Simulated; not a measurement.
Computed with DFT PBE, scalar-relativistic, plane waves, PAW. All cells share a 420 eV cutoff and Γ-centred k meshes spaced at most about 0.3 Å⁻¹ (about 0.25 or finer for metals, 2π included). No spin polarisation.

Each guess is relaxed in cell and atoms at zero pressure, on a coarse mesh first where it starts far from rest and then on a converged one. The steps can't lower the symmetry of the start, but it can rise. Energies are static (0 K, no zero-point motion).

Two unrelaxed guesses for HfHBr3:

Guess 1.

```cif
data_structure
_symmetry_space_group_name_H-M 'C2'
_symmetry_Int_Tables_number 5
_cell_length_a 6.7696
_cell_length_b 6.7961
_cell_length_c 4.7780
_cell_angle_alpha 90.000
_cell_angle_beta 90.011
_cell_angle_gamma 90.000
_cell_volume 219.82
loop_
_atom_site_label
_atom_site_type_symbol
_atom_site_symmetry_multiplicity
_atom_site_Wyckoff_symbol
_atom_site_fract_x
_atom_site_fract_y
_atom_site_fract_z
_atom_site_occupancy
Hf1 Hf 2 a 0.50000 0.00188 0.00000 1
H1 H 2 b 0.50000 0.49132 0.50000 1
Br1 Br 4 c 0.75202 0.75507 0.48123 1
Br2 Br 2 a 0.50000 0.51549 0.00000 1
```

Guess 2.

```cif
data_structure
_symmetry_space_group_name_H-M 'Pm-3m'
_symmetry_Int_Tables_number 221
_cell_length_a 4.9730
_cell_length_b 4.9730
_cell_length_c 4.9730
_cell_angle_alpha 90.000
_cell_angle_beta 90.000
_cell_angle_gamma 90.000
_cell_volume 122.99
loop_
_atom_site_label
_atom_site_type_symbol
_atom_site_symmetry_multiplicity
_atom_site_Wyckoff_symbol
_atom_site_fract_x
_atom_site_fract_y
_atom_site_fract_z
_atom_site_occupancy
Hf1 Hf 1 b 0.50000 0.50000 0.50000 1
H1 H 1 a 0.00000 0.00000 0.00000 1
Br1 Br 3 c 0.00000 0.50000 0.50000 1
```

Problem. Do they relax into the same structure? If not, which is lower?

Solution. No. Guess 1 ends lower, by 0.59 eV/atom. Guess 1: C2 at 22.0 Å³/atom → Amm2 at 35.4 Å³/atom; Guess 2: Pm-3m at 24.6 Å³/atom → Pm-3m (cubic perovskite type) at 28.7 Å³/atom. Counting Br or H atoms around Hf (for each partner element, those within 1.25 times its shortest distance or 1.15 times the sum of covalent radii, where it is the nearest in units of that sum or under 1.3), the end of guess 1 has Hf 7 and the end of guess 2 has Hf 6. End of guess 1. Conventional cell: a = 3.417 Å, b = 10.186 Å, c = 10.168 Å. Hf has 2 H at 2.04 Å, 1 Br at 2.49 Å and 4 Br at 2.76 Å; H has 2 Hf at 2.04 Å and 2 Br at 2.52 Å; around Br on a site of symmetry m lie 1 H at 2.52 Å and 2 Hf at 2.76 Å; 1 more site not described. End of guess 2. Conventional cell: a = 5.238 Å. Around Hf lie 6 Br at 2.62 Å; H is surrounded by 12 Br at 3.70 Å (long against the sum of covalent radii); Br has 2 Hf at 2.62 Å, 4 H at 3.70 Å and 8 Br at 3.70 Å.

Ends held by symmetry can be saddle points. Neither end is the lowest form computed: that has space group R3m (No. 160) and lies 50 meV/atom below the better end. No dispersion correction is applied, so the spacing and binding between layers, chains or molecules are poorly described (Amm2), and this can change margins and order among such cells. These runs have no spin–orbit coupling, which can matter for Hf. H stands nearly free of neighbours here, and without spin polarisation the energy of such atoms comes out too high. With hydrogen, zero-point motion can shift such differences by 10 meV/atom or more. Some types were kept out of the candidates beforehand, so the set may lack a known form.
